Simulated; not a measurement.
An ordered 4-atom cell of BeZnSe₂ on the zincblende lattice (P-4m2), relaxed with r2SCAN in a plane-wave code. It is tetragonal, P-4m2 (No. 115); conventional cell a = 3.813 Å, c = 5.466 Å, 19.87 Å³ an atom. Around Be lie 4 Se at 2.27 Å; around Se lie 2 Be at 2.27 Å and 2 Zn at 2.43 Å; around Zn lie 4 Se at 2.43 Å.

The axes x, y and z are those of this cell:
```xyz
4
Lattice="3.8131 0.0000 0.0000 0.0000 3.8131 0.0000 0.0000 0.0000 5.4660" Properties=species:S:1:pos:R:3 pbc="T T T"
Be    0.0000    0.0000    0.0000
Se    0.0000    1.9066    1.2298
Zn    1.9066    1.9066    2.7330
Se    1.9066    0.0000    4.2362
```

Unstrained: The PBE gap is direct at Γ: 2.401 eV. With r2SCAN the gap is 3.016 eV and direct, at Γ. The HSE06 gap is direct at Γ: 3.518 eV. Meshes: PBE 6×6×6, r2SCAN 6×6×6, HSE06 4×4×4. Strains are changes of length per length, and xy shears are angles. After each strain the atoms were relaxed again with r2SCAN within the symmetry that the strain leaves, so tilts or polar shifts that break it weren't tested; points keep the names that they have in the unstrained zone. Note: simulated data, non-magnetic, for a generated structure that need not be the stable one.

**Question.** Apply xy shear, engineering strain (angle) -0.61 %. How far does the gap move, against the unstrained cell?

**Answer.** PBE: the gap goes from 2.401 to 2.388 eV (-0.013 eV); with r2SCAN the top three valence levels at Γ, grouped 2+1 from the top over 295 meV, become 1+1+1 over 309 meV. r2SCAN: the gap goes from 3.016 to 3.003 eV (-0.013 eV). HSE06: the gap goes from 3.518 to 3.504 eV (-0.014 eV). The r2SCAN energy rises by 0.1 meV an atom.

**Question.** Apply biaxial +4.94 % in x and y, z held. How far does the gap move, against the unstrained cell?

**Answer.** PBE: the gap goes from 2.401 to 2.002 eV (-0.399 eV); with r2SCAN the top three valence levels at Γ, grouped 2+1 from the top over 295 meV, become 2+1 over 60 meV. r2SCAN: the gap goes from 3.016 to 2.585 eV (-0.431 eV). HSE06: the gap goes from 3.518 to 3.067 eV (-0.451 eV). The r2SCAN energy rises by 43.6 meV an atom.

The runs are scalar-relativistic, without spin-orbit coupling.

The meshes of the hybrids are coarse, so their gaps aren't converged to the digits shown.

The splittings at Γ are without spin-orbit coupling, which regroups them where it is of like size or larger.

Wall-clock times with 4 atoms in the input: PBE single point (2 runs), 5.7 to 6.5 s each on 4 threads; PBE band structure, 8.9 s on 2 threads; r2SCAN single point (3 runs), 11 to 14 s each on 2 to 4 threads; PBE relaxation, 22 s on 2 threads; r2SCAN relaxation, 32 s on 2 threads; HSE06 single point (3 runs), 83 to 85 s each on 2 to 4 threads. They ran on Arm Neoverse N1 (where recorded). Launch command of the longest: `dft run input.yaml --threads 4 --pin off --max-ram 3686MiB --backend cpu --events-out ev --progress --plain --runs-dir out`. The times give a sense of scale, and aren't a controlled comparison. Some hosts were shared, so the times are rough. The program was a development build.
